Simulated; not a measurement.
## GeCl2: rattling a relaxed structure

The structure comes from a generated guess, relaxed at this level; another structure or a mixture of phases may lie lower.

All numbers below come from an electronic-structure code, DFT PBE+D3(BJ), scalar-relativistic, plane waves, PAW. Cutoff 420 eV; k points 6×6×4 on the computed 6-atom cell (Γ-centred); Gaussian smearing, width 0.02 eV; no spin polarisation.

The cell below (6 atoms, space group C2 (No. 5)) is relaxed within its symmetry.

```xyz
6
Lattice="6.1536 -1.9519 0.0000 6.1536 1.9519 0.0000 -1.6197 0.0000 7.0548" Properties=species:S:1:pos:R:3 pbc="T T T"
Ge    2.5928   -0.8553    1.6382
Ge    8.0946   -0.8553    5.4167
Cl    7.1780   -0.7116    2.3249
Cl    6.2234    1.2077    6.4706
Cl    4.4641    1.2077    0.5842
Cl    3.5094   -0.7116    4.7300
```

For the test a repeat of it with 12 atoms (edges 6.46, 7.24, 7.81 Å) was strained at random (σ = 1.5 % a component), the atoms were moved at random (σ = 0.15 Å), and all was relaxed again on a coarse 2×2×2 mesh (in the run’s order of axes) with 0.10 eV smearing, with no symmetry imposed.

Problem. What happens?

Solution. It doesn't return. The energy falls by 5 meV/atom on that mesh, the volume changes by -0.2 %, and the end has space group P-1 (No. 2) at a loose tolerance. Relaxed again on a 4×4×4 mesh with 0.02 eV smearing, the new structure lies 5 meV/atom below the first (mesh in the axes of the run's cell; the cell below is made exact in the group named). Space group P-1 (No. 2), triclinic, a = 6.361 Å, b = 7.043 Å, c = 8.130 Å, α = 88.7°, β = 71.1°, γ = 79.0°. Ge on its first site is surrounded by 2 Cl at 2.41–2.47 Å, 1 Cl at 2.63 Å and 1 Cl at 2.87 Å; Ge on its second site is surrounded by 1 Cl at 2.34 Å and 2 Cl at 2.54–2.55 Å; Cl on its first site has 2 Ge at 2.54–2.63 Å; Cl on its second site has 1 Ge at 2.34 Å; 2 more sites not described.

```yaml
crystal:
  lattice:
    - [6.36057, 0.00000, 0.00000]
    - [1.34711, 6.91316, 0.00000]
    - [2.63727, -0.32594, 7.68376]
  atoms:
    - { symbol: Ge, position: [0.98284, 0.28388, 0.36357] }
    - { symbol: Ge, position: [0.98602, 0.23951, 0.86926] }
    - { symbol: Ge, position: [0.01398, 0.76049, 0.13074] }
    - { symbol: Ge, position: [0.01716, 0.71612, 0.63643] }
    - { symbol: Cl, position: [0.74914, 0.18288, 0.17819] }
    - { symbol: Cl, position: [0.74138, 0.13745, 0.74283] }
    - { symbol: Cl, position: [0.74540, 0.59971, 0.45009] }
    - { symbol: Cl, position: [0.76893, 0.58778, 0.89825] }
    - { symbol: Cl, position: [0.25460, 0.40029, 0.54991] }
    - { symbol: Cl, position: [0.23107, 0.41222, 0.10175] }
    - { symbol: Cl, position: [0.25862, 0.86255, 0.25717] }
    - { symbol: Cl, position: [0.25086, 0.81712, 0.82181] }
```

Wall time of the runs, where recorded: PBE+D3(BJ) single point (12 atoms), 3 s; PBE+D3(BJ) cell relaxation (3 runs, 6 to 12 atoms), 17 s to 1.9 min each. They ran on 4 threads of Arm Neoverse V1. Launch command: `dft run input.yaml --threads 4 --pin off --max-ram 8192MiB --backend cpu --events-out ev --progress --plain --runs-dir out`. The times give a sense of scale, and aren't a controlled comparison. The hosts were shared, and the program was a development build.
